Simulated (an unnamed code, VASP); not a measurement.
# GaP in VASP and in the unnamed code

```xyz
4
Lattice="3.8811 0.0000 0.0000 -1.9405 3.3611 0.0000 0.0000 0.0000 18.2908" Properties=species:S:1:pos:R:3 pbc="T T T"
Ga    0.0000    2.2408    4.8954
Ga    4.5279   -0.3735    9.4508
P     1.9405    1.1204    4.5000
P     2.5874    0.7469    9.0554
```

Alike in both runs: task single point; functional PBE; dispersion D3(BJ); k mesh 9 × 9 × 1; occupations gaussian, width 0.05 eV; no spin polarisation.

```csv
,VASP,unnamed code
version,VASP 6.6.1,unnamed code
potentials or method,"VASP PAW PBE potentials, release 64 (Ga_d, P)","scalar-relativistic, plane waves, PAW"
plane-wave cutoff (eV),520,420
valence electrons in the cell,36,36
```

```csv
,VASP,unnamed code,unnamed code less VASP
gap on the k mesh at the Fermi level (eV),0.97,0.95,-0.016
least direct gap on the mesh (eV),1.35,1.34,-0.009
rms of the force components (eV/Å),0.027,0.026,-0.0012
```

Time and hardware:

|  | VASP | unnamed code |
| --- | --- | --- |
| wall time | not given | 12 s |
| run on | 1 core | 1 thread |
| processor | Intel Xeon 6975P-C (Granite Rapids) | Arm Neoverse V2 |
| launch command | `mpirun -np 1 vasp_std > vasp.out` | `dft run input.yaml --threads 1 --pin off --max-ram 3072MiB --backend cpu --events-out ev --progress --plain --runs-dir out` |

Each run was timed once on a shared host, so it is rough. A run may also have computed things that aren't shown. The unnamed code was a development build.
